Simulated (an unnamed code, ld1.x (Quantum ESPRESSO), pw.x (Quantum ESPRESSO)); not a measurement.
# From atom to crystal: PAW potential for tungsten (W)

* Element: tungsten
* Generator: ld1.x (Quantum ESPRESSO) 7.5
* Type: PAW
* Functional: PBEsol
* Relativity: scalar-relativistic
* Frozen core: [Kr] 4d10 4f14
* Valence charge: 14
* Reference configuration: 5s2 5p6 5d4 6s1.5 6p0 (charge +0.5)
* Partial waves: 5s (bound): rcut 1.35, rcutus 1.45 bohr; 6s (bound): rcut 1.35, rcutus 1.45 bohr; 5p (bound): rcut 1.85, rcutus 2.30 bohr; 6p (bound, empty): rcut 1.85, rcutus 2.30 bohr; 5d (bound): rcut 2.50, rcutus 2.90 bohr; 5d channel at 1.5 Ry: rcut 2.50, rcutus 2.90 bohr
* Local potential: all-electron potential smoothed inside 1.25 bohr (lloc = -2)
* Core correction: Bessel-smoothed model core, default radius (core density twice the valence density)
* Augmentation charge: PSQ, inside the norm-conserving radii

Atomic tests: configuration tests: test run stopped at test 7 of 7 (negative rho); lowest eigenvalue of the overlap operator: -0.18 (p channel); it is negative, so in a basis up to 400 Ry S is not positive definite; density cutoff estimated by the generator: 185 Ry.

Crystal test: bcc W in pw.x 7.5, no spin, 15³ k-points, Fermi–Dirac smearing 0.01 Ry, cutoffs 45/360 Ry. The lattice is a test structure that the element need not adopt, and mesh and smearing are coarse.

pw.x input:

```
&control
  calculation='scf', prefix='x', pseudo_dir='./', outdir='./tmp', tstress=.true., disk_io='low'
/
&system
  ibrav=0, nat=1, ntyp=1, ecutwfc=45, ecutrho=360, nbnd=15,
  occupations='smearing', smearing='fd', degauss=0.01
/
&electrons
  conv_thr=1e-09, mixing_beta=0.4, electron_maxstep=70
/
ATOMIC_SPECIES
W 1.0 W.UPF
CELL_PARAMETERS angstrom
  -1.57698163 1.57698163 1.57698163
  1.57698163 -1.57698163 1.57698163
  1.57698163 1.57698163 -1.57698163
ATOMIC_POSITIONS crystal
W 0.0000 0.0000 0.0000
K_POINTS automatic
15 15 15 0 0 0
```

```bash
pw.x < W.scf.in > W.scf.out
```

Problem. How does the run end?

Solution. Failed (cdiaghg: S matrix not positive definite). The atomic test gives a lowest overlap eigenvalue of -0.18 in the p channel. The largest radius (2.90 bohr) exceeds half the bond length (2.58 bohr), so the spheres overlap, which is one possible source of error among others. The ghost test of this file was not conclusive. Its overlap operator is not positive definite. Atomic configuration tests: test run stopped at test 7 of 7 (negative rho). The log shows:

```
Message from routine setup:
     using ibrav=0 with symmetry is DISCOURAGED, use correct ibrav instead
     lattice parameter (alat)  =       5.1616  a.u.
     unit-cell volume          =     105.8611 (a.u.)^3
     number of electrons       =        14.00
     number of Kohn-Sham states=           15
     kinetic-energy cutoff     =      45.0000  Ry
     charge density cutoff     =     360.0000  Ry
     scf convergence threshold =      1.0E-09
     Exchange-correlation= SLA  PW   PSX  PSC
     number of k points=   120  Fermi-Dirac smearing, width (Ry)=  0.0100
     iteration #  1     ecut=    45.00 Ry     beta= 0.40
     Error in routine cdiaghg (47):
     S matrix not positive definite
```
